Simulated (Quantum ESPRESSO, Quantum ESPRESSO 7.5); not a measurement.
## BAs, zinc blende or diamond type, strained in the (001) plane: a series in biaxial strain in the plane

Wanted: a table for BAs, zinc blende or diamond type, strained in the (001) plane against biaxial strain in the plane, and what can be fitted to it.

Method: plane-wave DFT, PBE, GBRV ultrasoft pseudopotentials, in Quantum ESPRESSO 7.5.

**1. Set-up**

The structure is cubic, space group F-43m (No. 216). Conventional cell: a = 4.820 Å, b = 4.820 Å, c = 4.820 Å, α = 90.00°, β = 90.00°, γ = 90.00°. B has 4 As at 2.09 Å nearest. Nearest to As lie 4 B at 2.09 Å. Farther neighbours are not listed.

Set-up: The cubic cell is relaxed first; each member is held at its strain in the plane while the axis along [001] relaxes. pwcond (ikind = 0) gives the complex bands along [001] at three points across. Fixed occupations.

Members -2, -1, 0, 1 and 2 took the same steps and show in the table alone.

**2. Relaxing cell and ions of the reference**

The bulk crystal is relaxed in cell and atoms; the members are built on its lattice constants.

Contents of ref.vc.in:

```
&control
  prefix = 'ref.vc'
  outdir = './out'
  pseudo_dir = './pseudo'
  nstep = 40
  forc_conv_thr = 0.001
  calculation = 'vc-relax'
/
&system
  ibrav = 0
  nat = 4
  ntyp = 2
  ecutwfc = 50
  ecutrho = 250
  occupations = 'fixed'
/
&electrons
  conv_thr = 1e-10
  mixing_beta = 0.6
  electron_maxstep = 120
/
&ions
/
&cell
  press_conv_thr = 0.2
/
ATOMIC_SPECIES
  B   10.8100  b_pbe_v1.4.uspp.F.UPF
  As  74.9216  as_pbe_v1.uspp.F.UPF
CELL_PARAMETERS angstrom
  3.40825468531916 0.00000000000000 0.00000000000000
  0.00000000000000 3.40825468531916 0.00000000000000
  0.00000000000000 0.00000000000000 4.82000000000000
ATOMIC_POSITIONS crystal
  B   0.000000000000 0.000000000000 0.000000000000
  As  0.500000000000 0.000000000000 0.250000000000
  B   0.500000000000 0.500000000000 0.500000000000
  As  0.000000000000 0.500000000000 0.750000000000
K_POINTS automatic
  8 8 6 0 0 0
```

On the command line:

```sh
$ OMP_NUM_THREADS=1 mpirun -n 4 pw.x -nk 4 -in ref.vc.in > ref.vc.out
```

Output:

```text
Program PWSCF v.7.5 starts
[citation notice left out]

     Parallel version (MPI & OpenMP), running on       4 processor cores
     Number of MPI processes:                 4
     Threads/MPI process:                     1

     MPI processes distributed on     1 nodes
[...]
Current dimensions of program PWSCF are:
     Max number of different atomic species (ntypx) = 10
     Max number of k-points (npk) =  40000
     Max angular momentum in pseudopotentials (lmaxx) =  4
     Found identity + ( -0.5000 -0.5000 -0.5000) symmetry
     This is a supercell, fractional translations are disabled
     Message from routine setup:
     using ibrav=0 with symmetry is DISCOURAGED, use correct ibrav instead

     K-points division:     npool     =       4
     Subspace diagonalization in iterative solution of the eigenvalue problem:
     a serial algorithm will be used

     G-vector sticks info
     --------------------
     sticks:   dense  smooth     PW     G-vecs:    dense   smooth      PW
     Sum         829     665    197                25265    18169    3043

     Using Slab Decomposition

     bravais-lattice index     =            0
     lattice parameter (alat)  =       6.4407  a.u.
     unit-cell volume          =     377.8398 (a.u.)^3
     number of atoms/cell      =            4
     number of atomic types    =            2
     number of electrons       =        16.00
     number of Kohn-Sham states=            8
     kinetic-energy cutoff     =      50.0000  Ry
     charge density cutoff     =     250.0000  Ry
     scf convergence threshold =      1.0E-10
     mixing beta               =       0.6000
     number of iterations used =            8  plain     mixing
     energy convergence thresh.=      1.0E-04
     force convergence thresh. =      1.0E-03
     press convergence thresh. =      2.0E-01
     Exchange-correlation= SLA  PW   PBE  PBE
                           (   1   4   3   4   0   0   0)
     nstep                     =           40

     celldm(1)=   6.440668  celldm(2)=   0.000000  celldm(3)=   0.000000
     celldm(4)=   0.000000  celldm(5)=   0.000000  celldm(6)=   0.000000

     crystal axes: (cart. coord. in units of alat)
               a(1) = (   1.000000   0.000000   0.000000 )
               a(2) = (   0.000000   1.000000   0.000000 )
               a(3) = (   0.000000   0.000000   1.414214 )

     reciprocal axes: (cart. coord. in units 2 pi/alat)
               b(1) = (  1.000000  0.000000  0.000000 )
               b(2) = (  0.000000  1.000000  0.000000 )
               b(3) = (  0.000000  0.000000  0.707107 )

     PseudoPot. # 1 for B  read from file:
     ./pseudo/b_pbe_v1.4.uspp.F.UPF
     Pseudo is Ultrasoft + core correction, Zval =  3.0
     Generated by new atomic code, or converted to UPF format
     Using radial grid of  781 points,  4 beta functions with:
                l(1) =   0
                l(2) =   0
                l(3) =   1
                l(4) =   1
     Q(r) pseudized with  8 coefficients,  rinner =    1.100   1.100   1.100

     PseudoPot. # 2 for As read from file:
     ./pseudo/as_pbe_v1.uspp.F.UPF
     Pseudo is Ultrasoft + core correction, Zval =  5.0
     Generated by new atomic code, or converted to UPF format
     Using radial grid of  875 points,  6 beta functions with:
                l(1) =   0
                l(2) =   0
                l(3) =   1
                l(4) =   1
                l(5) =   2
                l(6) =   2
     Q(r) pseudized with  8 coefficients,  rinner =    1.300   1.300   1.300
                                                       1.300   1.300

     atomic species   valence    mass     pseudopotential
     B                 3.00    10.81000     B ( 1.00)
     As                5.00    74.92160     As( 1.00)

      8 Sym. Ops. (no inversion) found

   Cartesian axes

     site n.     atom                  positions (alat units)
         1        B      tau(   1) = (   0.0000000   0.0000000   0.0000000  )
         2        As     tau(   2) = (   0.5000000   0.0000000   0.3535534  )
         3        B      tau(   3) = (   0.5000000   0.5000000   0.7071068  )
         4        As     tau(   4) = (   0.0000000   0.5000000   1.0606602  )

     number of k points=    60
                       cart. coord. in units 2pi/alat
        k(    1) = (   0.0000000   0.0000000   0.0000000), wk =   0.0052083
        k(    2) = (   0.0000000   0.0000000   0.1178511), wk =   0.0104167
        k(    3) = (   0.0000000   0.0000000   0.2357023), wk =   0.0104167
        k(    4) = (   0.0000000   0.0000000  -0.3535534), wk =   0.0052083
        k(    5) = (   0.0000000   0.1250000   0.0000000), wk =   0.0208333
        k(    6) = (   0.0000000   0.1250000   0.1178511), wk =   0.0416667
        k(    7) = (   0.0000000   0.1250000   0.2357023), wk =   0.0416667
        k(    8) = (   0.0000000   0.1250000  -0.3535534), wk =   0.0208333
        k(    9) = (   0.0000000   0.2500000   0.0000000), wk =   0.0208333
        k(   10) = (   0.0000000   0.2500000   0.1178511), wk =   0.0416667
[...]
k(   60) = (  -0.5000000  -0.5000000  -0.3535534), wk =   0.0052083

     Dense  grid:    25265 G-vectors     FFT dimensions: (  36,  36,  45)

     Smooth grid:    18169 G-vectors     FFT dimensions: (  30,  30,  45)

     Estimated max dynamical RAM per process >      46.02 MB

     Estimated total dynamical RAM >     165.57 MB

     Initial potential from superposition of free atoms

     starting charge      15.9989, renormalised to      16.0000
     Starting wfcs are   16 randomized atomic wfcs

     total cpu time spent up to now is        1.6 secs

     per-process dynamical memory:    29.4 Mb

     Self-consistent Calculation

     iteration #  1     ecut=    50.00 Ry     beta= 0.60
     Davidson diagonalization with overlap
     ethr =  1.00E-02,  avg # of iterations =  2.0

     total cpu time spent up to now is        2.1 secs

     total energy              =     -93.27534388 Ry
     estimated scf accuracy    <       0.26124486 Ry

     iteration #  2     ecut=    50.00 Ry     beta= 0.60
[...]
total energy              =     -93.33302279 Ry
     estimated scf accuracy    <       0.01767252 Ry

     iteration #  3     ecut=    50.00 Ry     beta= 0.60
[...]
total energy              =     -93.33346337 Ry
     estimated scf accuracy    <       0.00320140 Ry

     iteration #  4     ecut=    50.00 Ry     beta= 0.60
[...]
B                0.5000000000        0.5000000000        0.5000000000
As               0.0000000000        0.5000000000        0.7499996784
End final coordinates

[...]
Final scf calculation at the relaxed structure.
     The G-vectors are recalculated for the final unit cell
     Results may differ from those at the preceding step.

     G-vector sticks info
     --------------------
     sticks:   dense  smooth     PW     G-vecs:    dense   smooth      PW
     Sum         829     665    197                25265    18169    3043

     Using Slab Decomposition

     bravais-lattice index     =            0
     lattice parameter (alat)  =       6.4407  a.u.
     unit-cell volume          =     377.5440 (a.u.)^3
     number of atoms/cell      =            4
     number of atomic types    =            2
     number of electrons       =        16.00
     number of Kohn-Sham states=            8
     kinetic-energy cutoff     =      50.0000  Ry
     charge density cutoff     =     250.0000  Ry
     scf convergence threshold =      1.0E-12
     mixing beta               =       0.6000
     number of iterations used =            8  plain     mixing
     press convergence thresh. =      2.0E-01
     Exchange-correlation= SLA  PW   PBE  PBE
                           (   1   4   3   4   0   0   0)

     celldm(1)=   6.440668  celldm(2)=   0.000000  celldm(3)=   0.000000
     celldm(4)=   0.000000  celldm(5)=   0.000000  celldm(6)=   0.000000

     crystal axes: (cart. coord. in units of alat)
               a(1) = (   0.999786   0.000000   0.000000 )
               a(2) = (   0.000000   0.999786   0.000000 )
               a(3) = (   0.000000   0.000000   1.413712 )

     reciprocal axes: (cart. coord. in units 2 pi/alat)
               b(1) = (  1.000214  0.000000  0.000000 )
               b(2) = (  0.000000  1.000214  0.000000 )
               b(3) = (  0.000000  0.000000  0.707357 )

     PseudoPot. # 1 for B  read from file:
     ./pseudo/b_pbe_v1.4.uspp.F.UPF
     Pseudo is Ultrasoft + core correction, Zval =  3.0
     Generated by new atomic code, or converted to UPF format
     Using radial grid of  781 points,  4 beta functions with:
                l(1) =   0
                l(2) =   0
                l(3) =   1
                l(4) =   1
     Q(r) pseudized with  8 coefficients,  rinner =    1.100   1.100   1.100

     PseudoPot. # 2 for As read from file:
     ./pseudo/as_pbe_v1.uspp.F.UPF
     Pseudo is Ultrasoft + core correction, Zval =  5.0
     Generated by new atomic code, or converted to UPF format
     Using radial grid of  875 points,  6 beta functions with:
                l(1) =   0
                l(2) =   0
                l(3) =   1
                l(4) =   1
                l(5) =   2
                l(6) =   2
     Q(r) pseudized with  8 coefficients,  rinner =    1.300   1.300   1.300
                                                       1.300   1.300

     atomic species   valence    mass     pseudopotential
     B                 3.00    10.81000     B ( 1.00)
     As                5.00    74.92160     As( 1.00)

      8 Sym. Ops. (no inversion) found

   Cartesian axes

     site n.     atom                  positions (alat units)
         1        B      tau(   1) = (   0.0000000   0.0000000   0.0000000  )
         2        As     tau(   2) = (   0.4998928   0.0000000   0.3534285  )
         3        B      tau(   3) = (   0.4998928   0.4998928   0.7068562  )
         4        As     tau(   4) = (   0.0000000   0.4998928   1.0602838  )

     number of k points=    60
                       cart. coord. in units 2pi/alat
        k(    1) = (   0.0000000   0.0000000   0.0000000), wk =   0.0052083
        k(    2) = (   0.0000000   0.0000000   0.1178929), wk =   0.0104167
        k(    3) = (   0.0000000   0.0000000   0.2357858), wk =   0.0104167
        k(    4) = (   0.0000000   0.0000000  -0.3536787), wk =   0.0052083
        k(    5) = (   0.0000000   0.1250268   0.0000000), wk =   0.0208333
        k(    6) = (   0.0000000   0.1250268   0.1178929), wk =   0.0416667
        k(    7) = (   0.0000000   0.1250268   0.2357858), wk =   0.0416667
        k(    8) = (   0.0000000   0.1250268  -0.3536787), wk =   0.0208333
        k(    9) = (   0.0000000   0.2500536   0.0000000), wk =   0.0208333
        k(   10) = (   0.0000000   0.2500536   0.1178929), wk =   0.0416667
[...]
k(   60) = (  -0.5001072  -0.5001072  -0.3536787), wk =   0.0052083

     Dense  grid:    25265 G-vectors     FFT dimensions: (  36,  36,  45)

     Smooth grid:    18169 G-vectors     FFT dimensions: (  30,  30,  45)

     Estimated max dynamical RAM per process >      46.40 MB

     Estimated total dynamical RAM >     167.09 MB

     Initial potential from superposition of free atoms

     starting charge      15.9989, renormalised to      16.0000
     Starting wfcs are   16 randomized atomic wfcs

     total cpu time spent up to now is       27.3 secs

     per-process dynamical memory:    50.3 Mb

     Self-consistent Calculation

     iteration #  1     ecut=    50.00 Ry     beta= 0.60
     Davidson diagonalization with overlap
     ethr =  1.00E-06,  avg # of iterations =  9.9

     total cpu time spent up to now is       28.6 secs

     total energy              =     -93.26841516 Ry
     estimated scf accuracy    <       0.28117489 Ry

[...]
iteration # 17     ecut=    50.00 Ry     beta= 0.60
[...]
End of self-consistent calculation

          k = 0.0000 0.0000 0.0000 (  2277 PWs)   bands (ev):

    -6.8629  -2.8148  -0.0767   4.3348   4.3348   8.2985   8.2985   8.2998

          k = 0.0000 0.0000 0.1179 (  2265 PWs)   bands (ev):

    -6.7143  -3.4892   0.7819   4.4876   4.4876   7.5629   7.6965   7.6965

          k = 0.0000 0.0000 0.2358 (  2248 PWs)   bands (ev):

    -6.2723  -4.5855   2.4133   4.9405   4.9405   6.0041   6.6392   6.6392

          k = 0.0000 0.0000-0.3537 (  2236 PWs)   bands (ev):

    -5.5509  -5.5508   4.2169   4.2170   5.6736   5.6736   5.6737   5.6737

          k = 0.0000 0.1250 0.0000 (  2255 PWs)   bands (ev):

    -6.6960  -2.7842   0.0252   3.5285   4.4825   7.0658   7.5737   8.1887

          k = 0.0000 0.1250 0.1179 (  2259 PWs)   bands (ev):

    -6.5490  -3.4063   0.7585   3.7610   4.6313   6.0346   7.6689   7.8634

[...]
highest occupied level (ev):     8.2998

!    total energy              =     -93.33463628 Ry
     estimated scf accuracy    <          5.7E-13 Ry

     The total energy is the sum of the following terms:
     one-electron contribution =      12.78241006 Ry
     hartree contribution      =       2.54900184 Ry
     xc contribution           =     -69.14455132 Ry
     ewald contribution        =     -39.52149686 Ry

     convergence has been achieved in  17 iterations

     Forces acting on atoms (cartesian axes, Ry/au):

     atom    1 type  1   force =     0.00000000    0.00000000    0.00000000
     atom    2 type  2   force =     0.00000000    0.00000000    0.00000015
     atom    3 type  1   force =     0.00000000    0.00000000    0.00000000
     atom    4 type  2   force =     0.00000000    0.00000000   -0.00000015

     Total force =     0.000000     Total SCF correction =     0.000000

     Computing stress (Cartesian axis) and pressure

          total   stress  (Ry/bohr**3)                   (kbar)     P=        0.01
   0.00000038  -0.00000000   0.00000000            0.06       -0.00        0.00
  -0.00000000   0.00000038   0.00000000           -0.00        0.06        0.00
   0.00000000   0.00000000  -0.00000050            0.00        0.00       -0.07

[...]
=------------------------------------------------------------------------------=
   JOB DONE.
=------------------------------------------------------------------------------=
```

It took 40 s on 4 MPI ranks of Intel Xeon Platinum 8259CL at 2.50GHz (Skylake/Cascade Lake), shared host; peak memory 0.36 GiB.

Little changed from the start: no atom moved by 0.005 Å and no cell edge by 0.1 %.

 The last row is no step: it is a fresh SCF in the final cell with a new plane-wave basis, +0 meV from the row before.

Numbers from this step:

```
free energy                    : -1269.8824 eV
valence top, on the run's zero : 8.300 eV
```

(Continued in part 2 of 6.)

[Logs are printed without paths, hosts, clocks, repeated set-up lines and the standing remarks that a program may print on its own settings, such as how far it seeks lower states.]

[Hosts, paths, dates, database ids (printed as entryN), source tags and the programs' standing remarks are cut or masked in the printed files.]

[Maps of the electrostatic potential energy from the unnamed code leave out the sawtooth potential of an applied field or a dipole correction, so their vacuum need not be flat; planar profiles and work functions include it.]
